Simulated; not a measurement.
**Equation of state of arsenic, simple cubic**

Computed with an electronic-structure code, DFT, r2SCAN, plane waves (500 eV) with PAW, scalar-relativistic. (PAW data from PBE, frozen cores regenerated.)

The cell is scaled uniformly from the relaxed one, with fractional coordinates and shape fixed. Energies are extrapolated to zero smearing, pressures are those at the given smearing. Magnetic state: spin not included.

```
V (Å³/atom)  E − E₀ (meV/atom)  P (GPa)
     17.478               97.7    14.83
     18.272               39.5     8.78
     19.067                8.7     3.86
     19.861                0.0    -0.09
     20.656                8.9    -3.26
     21.450               32.0    -5.79
     22.244               66.2    -7.81
```

Question: Fit a third-order Birch-Murnaghan equation.

Answer: V₀ = 19.83 Å³/atom, B₀ = 89 GPa, B₀′ = 4.5.

Timing: 7 timed runs behind this (r2SCAN equation of state) took 3.2 to 6.1 s of wall time each (median 5.1 s), on one thread of Intel Xeon Platinum 8259CL (Skylake/Cascade Lake). The hosts were shared, so the times are rough. The program was a development build.
